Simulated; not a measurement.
## LuH₂: pressure and formation energy against volume per atom

All results are calculated. Plane-wave density functional theory, PAW datasets, Gaussian smearing 0.05 eV: one cell in which all forces lie under 0.002 eV/angstrom; stress (xx yy zz yz xz xy) and pressure positive in compression; site moments are of spin alone; formation energy from the elements run alike, uncorrected.

Cell of the first row (space group Fm-3m, No. 225):
```
LuH2
1.0
      0.0000     2.4625     2.4625
      2.4625     0.0000     2.4625
      2.4625     2.4625     0.0000
Lu H
1 2
Direct
  0.00000 0.00000 0.00000
  0.25000 0.25000 0.25000
  0.75000 0.75000 0.75000
```

Settings of every row: paw set soft_2; functional r2SCAN; spin treatment none; moment partition spheres; spin axis none; wave cutoff 500 eV; k mesh 12x12x12; SCF start atoms; lower state search light; symmetry use detected.

Atom first moment, atom hubbard u: 0 on all atoms.

| row | volume per atom (Å³) | pressure (GPa) | formation energy (eV per atom) | energy above relaxed cell (meV per atom) |
| --- | --- | --- | --- | --- |
| 1 | 9.955 | 4.28 | -0.7627 | 5.37 |
| 2 | 10.163 | 2.04 | -0.7667 | 1.3 |
| 3 | 10.37 | 0.00 | -0.768 | 0 |
| 4 | 10.433 | ? | ? | ? |
| 5 | 10.542 | -1.55 | -0.7672 | 0.84 |
| 6 | 10.577 | -1.86 | -0.7668 | 1.23 |
| 7 | 10.785 | -3.54 | -0.7633 | 4.74 |
| 8 | 11.096 | -5.79 | -0.7542 | 13.86 |

Question: what pressure and formation energy should row 4 give?

Worked fit of pressure. Take u = (V_r/V)^(2/3) − 1 with V_r = 10.542 Å³ an atom, which is twice the finite (Eulerian) strain; such expansions in the strain, on which the Birch-Murnaghan equation of state is built, carry the rest volume and the bulk modulus. The shown rows have u = 0.03893, 0.02471, 0.01103, 0, -0.00221, -0.01508, -0.03357. Least squares give pressure = −1.551 + 137.15 × u + 325.5 × u² GPa; a straight line predicts inner rows, each left out in turn, worse (root mean square 0.15 against 0.006 GPa). The rows lie off it by 0.00, 0.00, 0.00, 0.00, -0.01, 0.01, 0.00. The pressure vanishes at u = 0.0110, or V = 10.37 Å³ an atom, and there the bulk modulus at fixed shape and fractions is B = −V dP/dV = (2/3)(1 + u) dP/du = 97.3 GPa. The withheld row has u = 0.00695, so the fit gives −1.551 + 137.15 × (0.00695) + 325.5 × (0.00695)² = -0.58 GPa.

The calculation gave -0.58 GPa. The fit meets it to the printed digit.

Worked fit of formation energy. Take u = (V_r/V)^(2/3) − 1 with V_r = 10.542 Å³ an atom, which is twice the finite (Eulerian) strain; such expansions in the strain, on which the Birch-Murnaghan equation of state is built, carry the rest volume and the bulk modulus. The shown rows have u = 0.03893, 0.02471, 0.01103, 0, -0.00221, -0.01508, -0.03357. Least squares give formation energy = −0.76718 − 0.151 × u + 6.933 × u² − 2.6 × u³ eV per atom; a parabola predicts inner rows, each left out in turn, worse (root mean square 3.8e-05 against 2.3e-05 eV per atom). All shown rows lie on it to the printed digit. The withheld row has u = 0.00695, so the fit gives −0.76718 − 0.151 × (0.00695) + 6.933 × (0.00695)² − 2.6 × (0.00695)³ = -0.7679 eV per atom.

The calculation gave -0.7679 eV per atom. The fit meets it to the printed digit.

The other values of row 4: energy above relaxed cell 0.12 meV per atom.

Timing: 8 timed runs behind this (r2SCAN single point; inputs of 3 atoms) took 1.7 to 2.1 s of wall time each (median 1.7 s), on 4 threads of Arm Neoverse V2. Launch command: `dft run input.yaml --threads 4 --pin off --max-ram 7168MiB --backend cpu --events-out ev --progress --plain --runs-dir out`. The hosts were shared with other jobs. The program was a development build.
